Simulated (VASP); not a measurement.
Wanted: the native input for a VASP 6.6.1 run.

- Task: single point
- Functional: PBE
- Potentials or basis: VASP PAW PBE potentials, release 64 (Hg, Se)
- Cutoff: 520 eV
- k mesh: 9 × 9 × 1
- Occupations: fermi-dirac, width 0.03 eV
- Spin: no spin polarisation
- Dipole correction: yes
- Further INCAR settings: ALGO = Normal; EDIFF = 1e-06; NBANDS = 16

The structure of HgSe (square AB sheet) lies in POSCAR:

```
HgSe
1.0
    3.8551539500      0.0000000000      0.0000000000
    0.0000000000      3.8551539500      0.0000000000
    0.0000000000      0.0000000000     16.0000000000
Hg Se
1 1
Direct
    0.0000000000      0.0000000000      0.5000000000
    0.5000000000      0.5000000000      0.5000000000
```

The input as run:

INCAR

```
SYSTEM = HgSe
  PREC = Accurate
  ENCUT = 520
  EDIFF = 1E-6
  ISMEAR = -1
  SIGMA = 0.03
  LREAL = .False.
  LASPH = .True.
  NELM = 100
  ALGO = Normal
  ISIF = 2
  LWAVE = .False.
  LCHARG = .True.
  LDIPOL = .True.
  IDIPOL = 3
  DIPOL = 0.5 0.5 0.500
  GGA = PE
  LELF = .True.
  LVHAR = .True.
  LVACPOTAV = .True.
  NBANDS = 16
```

KPOINTS

```
regular mesh
0
Gamma
  9 9 1
  0 0 0
```

Potentials or basis: VASP PAW PBE potentials, release 64 (Hg, Se).

Command:

```bash
$ cat potpaw_PBE.64/Hg/POTCAR potpaw_PBE.64/Se/POTCAR > POTCAR
$ mpirun -np 1 vasp_std > vasp.out
```

It gave:

```
Band gap on the k mesh          : none (metal or under the smearing width)
Work function of the upper face : 5.33 eV
Work function of the lower face : 5.33 eV
```

It took 92 s on 1 thread of Intel(R) Xeon(R) Platinum 8259CL CPU @ 2.50GHz (Skylake/Cascade Lake), with other jobs on the host, peak memory 0.34 GiB.
